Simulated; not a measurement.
A relaxed cell of MgSiC$_{2}$ against its rivals

Atoms and cell were relaxed at zero pressure (-10.6 % in volume from the start). The relaxed cell:

```
C Mg Si
1.0
     0.00000    4.41892    0.00000
     4.41892    0.00000    0.00000
     2.20946    2.20946   -5.19693
C Mg Si
4 2 2
Direct
  0.37500 0.28000 0.75000
  0.72000 0.12500 0.25000
  0.87500 0.97000 0.75000
  0.03000 0.62500 0.25000
  0.50000 0.50000 0.00000
  0.25000 0.75000 0.50000
  0.00000 0.00000 0.00000
  0.75000 0.25000 0.50000
```

Space group I-42d (No. 122); conventional cell a = 4.419 Å, b = 4.419 Å, c = 10.394 Å, α = 90.00°, β = 90.00°, γ = 90.00°.

All energies were calculated with an electronic-structure code (PBE; 420 eV; 6×6×6 Γ-centred mesh; fermi-dirac occupations of width 0.100 eV). Spin: none; no U, no spin-orbit coupling.

**Question.** Where does it lie against the elements?

**Answer.** 0.648 eV an atom at 0 K against the elements' lowest computed crystals and the free molecules of gases, with no empirical correction.

**Question.** Is it stable against splitting into other phases?

**Answer.** Among the phases that we computed and relaxed alike, the lowest mixture with other formulas is 38 % C + 25 % SiC + 38 % Mg2Si (shares of atoms). The cell lies 759 meV an atom above it, so it would gain by splitting into them.

The start was: a known structure type with other elements put in, at an estimated volume. An invented cell need not be a known compound.

Caveats: differences under 20 meV an atom lie within the error of meshes and cutoff; the relaxation keeps the start's symmetry, so a distorted cell may lie lower.

Timing: the run behind this (8 atoms in its input) took 1.9 min of wall time on 2 threads of Arm Neoverse V2. Command: `dft run input.yaml --threads 2 --pin off --max-ram 3584MiB --backend cpu --events-out ev --progress --plain --runs-dir out`. The host was shared, and the program was a development build.
